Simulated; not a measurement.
The elements of this relaxed trial crystal are hidden behind letters.

```
lattice vectors (Å)
   4.7887    0.0000    0.0000
  -2.3944    4.1472    0.0000
   0.0000    0.0000    3.2297
fractional positions
X 0.6667 0.3333 0.2092
X 0.3333 0.6667 0.7908
Z 0.0000 0.0000 0.5000
```

The calculation used DFT PBE, scalar-relativistic, plane waves, PAW. Plane waves to 420 eV, a 12×12×14 mesh through Γ for the 3-atom cell and 0.10 eV Gaussian smearing; no spin polarisation.

- Space group: P-3m1 (No. 164)
- Conventional cell: a = 4.789 Å, c = 3.230 Å
- Volume per atom: 21.38 Å³
- Density: 3.03 g/cm³
- Energy over the elements: −0.22 eV/atom
- Gap on the 12×12×14 mesh of the 3-atom cell: 0 eV (a metal)

Energies are uncorrected and count from the elements' standard states at the same level.

Task: X is a d-block element of period 4 and Z is a p-block element of period 3. Which elements are they?

Result: X = Sc, Z = Al, so the formula is Sc2Al. Density times volume gives a mean mass of 3.03 × 21.38/1.6605 = 39.0 u per atom, and this set has 39.0 u. Among the elements that the hints allow, noble gases aside, only these give it. Sc is surrounded by 3 Al at 2.92 Å, 8 Sc at 3.08–3.34 Å and 3 Al at 3.59 Å; Al is surrounded by 6 Sc at 2.92 Å, 2 Al at 3.23 Å and 6 Sc at 3.59 Å.

Symmetry constrained the relaxation, so the result can be a saddle point. Another cell of Sc2Al relaxed alike, in I4/mmm, lies 87 meV/atom lower, so this cell isn't the stable form at this level.

Wall times with 3 atoms in the input, where recorded: PBE single point (2 runs), 0.58 to 2.7 s each; PBE cell relaxation (3 runs), 4 to 60 s each. They ran on one thread of AMD EPYC 9R45 (Zen 5). Launch command: `dft run input.yaml --threads 1 --pin off --max-ram 2560MiB --backend cpu --events-out ev --progress --plain --runs-dir out`. Each time covers all that its run computed. The hosts were shared with other jobs. The program was a development build.
